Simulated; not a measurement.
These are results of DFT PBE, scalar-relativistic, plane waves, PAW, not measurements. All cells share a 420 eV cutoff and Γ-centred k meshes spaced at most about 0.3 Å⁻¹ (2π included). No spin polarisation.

Temperature and zero-point effects are left out.

Compare these two cells of BeCd3S4, each relaxed at this level.

A.

```yaml
crystal:
  lattice:
    - [6.20051, 0.00000, 0.00000]
    - [0.00000, 6.20051, 0.00000]
    - [0.00000, 0.00000, 6.20051]
  atoms:
    - { symbol: Be, position: [0.00000, 0.00000, 0.00000] }
    - { symbol: Cd, position: [0.50000, 0.00000, 0.00000] }
    - { symbol: Cd, position: [0.00000, 0.00000, 0.50000] }
    - { symbol: Cd, position: [0.00000, 0.50000, 0.00000] }
    - { symbol: S, position: [0.20348, 0.20348, 0.20348] }
    - { symbol: S, position: [0.79652, 0.79652, 0.20348] }
    - { symbol: S, position: [0.79652, 0.20348, 0.79652] }
    - { symbol: S, position: [0.20348, 0.79652, 0.79652] }
```

B.

```yaml
crystal:
  lattice:
    - [5.65169, 0.00000, 0.00000]
    - [0.00000, 5.65169, 0.00000]
    - [0.00000, 0.00000, 5.65169]
  atoms:
    - { symbol: Be, position: [0.00000, 0.00000, 0.00000] }
    - { symbol: Cd, position: [0.50000, 0.00000, 0.50000] }
    - { symbol: Cd, position: [0.00000, 0.50000, 0.50000] }
    - { symbol: Cd, position: [0.50000, 0.50000, 0.00000] }
    - { symbol: S, position: [0.77920, 0.77920, 0.22080] }
    - { symbol: S, position: [0.77920, 0.22080, 0.77920] }
    - { symbol: S, position: [0.22080, 0.77920, 0.77920] }
    - { symbol: S, position: [0.22080, 0.22080, 0.22080] }
```

Question: Which is lower in energy, and by how much?

Answer: B is lower, by 99 meV/atom. A has space group P-43m (No. 215), 29.8 Å³/atom and a gap of 1.51 eV on its mesh; B has Be and Cd ordered on zinc blende sites, space group P-43m (No. 215), 22.6 Å³/atom and a gap of 1.64 eV. The denser one is the lower, and pressure would at first widen the difference. In A, around Be lie 4 S at 2.19 Å and 6 Cd at 3.10 Å; Cd has 4 S at 2.56 Å and 2 Be at 3.10 Å; around S lie 1 Be at 2.19 Å and 3 Cd at 2.56 Å. In B, Be has 4 S at 2.16 Å; around Cd lie 4 S at 2.56 Å; S has 1 Be at 2.16 Å and 3 Cd at 2.56 Å. Both come from invented guesses. The lowest form computed isn't among them: it has Be and Cd ordered on wurtzite sites, space group Pmn2_1 (No. 31), 22.5 Å³/atom and lies 26 meV/atom below the best shown.

Kohn–Sham gaps at this level usually fall short of measured ones. Cells relaxed within their symmetry can be saddle points. Some candidate types were left out of the draw beforehand, so a known form may be missing.
